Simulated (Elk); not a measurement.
# Turning relativity up and down in Hf (bcc type)

```
CELL_PARAMETERS angstrom
-1.73331 1.73331 1.73331
1.73331 -1.73331 1.73331
1.73331 1.73331 -1.73331
ATOMIC_POSITIONS crystal
Hf 0.00000 0.00000 0.00000
```

This is a prototype cell at a chosen volume, and whether it is the ground state is a separate question.

All numbers are LDA results (with spin–orbit coupling) from Elk 11.2.3 (with local patches), with a Γ-centred 16×16×16 k mesh, Fermi–Dirac smearing of 0.082 eV, R·Kmax = 7.5, lmax = 8, sphere radii Hf 2.60 bohr, no spin polarisation. Methods: all-electron APW+lo with Dirac cores.

Elk adds spin–orbit coupling in a second variation, which leaves splittings of heavy p states low (gaps of thallium halides came out 0.2 eV above those of Dirac's equation). Elk's basis wasn't converged run by run.

The speed of light is multiplied by the factor in the first column at a fixed cell: 100 is the non-relativistic limit, and factors under 1 make relativity stronger than in nature. Core levels are depths below the Fermi level (valence top where gapped); d and s states are counted within 12 eV under the Fermi level.

| c/c0 | N(EF), interpolated DOS (states/eV/atom) | Hf 4s (eV) | Hf 4p splitting (eV) | centre of filled d (eV) | filled s in the sphere (e) | sphere electrons − Z, Hf |
| --- | --- | --- | --- | --- | --- | --- |
| 0.85 | 1.79 | 544.8 | 89.37 | -1.31 | 0.42 | -1.943 |
| 1 | 1.67 | 504.8 | 58.61 | -1.27 | 0.37 | ? |
| 1.3 | 1.53 | 468.7 | 31.56 | ? | 0.32 | -1.904 |
| 100 | ? | 425.3 | 0.00 | -1.26 | 0.26 | -1.862 |

Task: Fill in "N(EF), interpolated DOS (states/eV/atom)" for the row "100".

Result: 1.26.

Task: What belongs in the row "1.3", column "centre of filled d (eV)"?

Result: -1.25.

Task: What belongs in the row "1", column "sphere electrons − Z, Hf"?

Result: -1.927.

Run times: 4 timed runs behind this took 3.7 to 3.8 min of wall time each, on one thread of Arm Neoverse N1. Launch command: `OMP_NUM_THREADS=1 elk`. The hosts were shared with other jobs, which can slow a run.
